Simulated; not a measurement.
## Quadrupolar parameters in Ti5Si3 under strain

The cell is a structure deposited in the COD, relaxed with PBE at fixed cell and then changed (z compressed by 2 %, ions relaxed).

```xyz
16
Lattice="7.4650 0.0000 0.0000 -3.7325 6.4649 0.0000 0.0000 0.0000 5.0588" Properties=species:S:1:pos:R:3 pbc="T T T"
Ti    0.0000    4.3099    0.0000
Ti    3.7325    2.1550    2.5294
Ti    3.7325    2.1550    0.0000
Ti    0.0000    4.3099    2.5294
Ti    1.8595    0.0000    1.2647
Ti    0.9298    1.6104    3.7941
Ti   -0.9298    1.6104    1.2647
Ti    5.6055    0.0000    3.7941
Ti    2.8027    4.8545    1.2647
Ti   -2.8027    4.8545    3.7941
Si    4.5372    0.0000    1.2647
Si    2.2686    3.9293    3.7941
Si   -2.2686    3.9293    1.2647
Si    2.9278    0.0000    3.7941
Si    1.4639    2.5356    1.2647
Si   -1.4639    2.5356    3.7941
```

Atoms are numbered from 1 in the order listed; like atoms form one site, named after its first atom.

Computed with an electronic-structure code: DFT, PBE, plane waves and PAW, scalar-relativistic, 420 eV cutoff, Γ-centred 6×6×7 k-points, Fermi–Dirac smearing 0.05 eV.

C_Q = eQV_zz/h, which is 24.18 MHz for Q = 1 b and V_zz = 10²¹ V/m²; η = (V_xx − V_yy)/V_zz. Directions are in the Cartesian axes of the cell vectors above, for the atom listed; none is given where the gradient is under 0.02 or η is above 0.95.

| site | first atom | first shell | V_zz (10²¹ V/m²) | η | direction of V_zz (x, y, z) |
| --- | --- | --- | --- | --- | --- |
| Ti1 | 1 | 2 Ti at 2.53 Å, 6 Si at 2.63 Å | -0.74 | 0.00 | 0.00 0.00 1.00 |
| Ti5 | 5 | 5 Si at 2.57–2.75 Å, 10 Ti at 3.12–3.22 Å | -3.30 | 0.53 | 0.00 1.00 0.00 |
| Si | 11 | 9 Ti at 2.57–2.75 Å, 2 Si at 3.00 Å | 3.03 | 0.78 | 0.00 0.00 1.00 |

An axis of threefold or higher order runs through Ti1, so V_zz lies along it and η is zero.

With no gap above 0.1 eV, as in a metal, the gradients converge slowly in k; expect changes of a tenth or more on a denser mesh.

The relaxation (3 steps) took 11 s of wall time (39 s of CPU time) and 1.2 GiB at its peak, on 4 threads of AMD EPYC 9R45 (Zen 5) (x86_64; 16 cores open to the job, memory cap 8.0 GiB, no GPU), a shared host with a load of 0.2 a core.
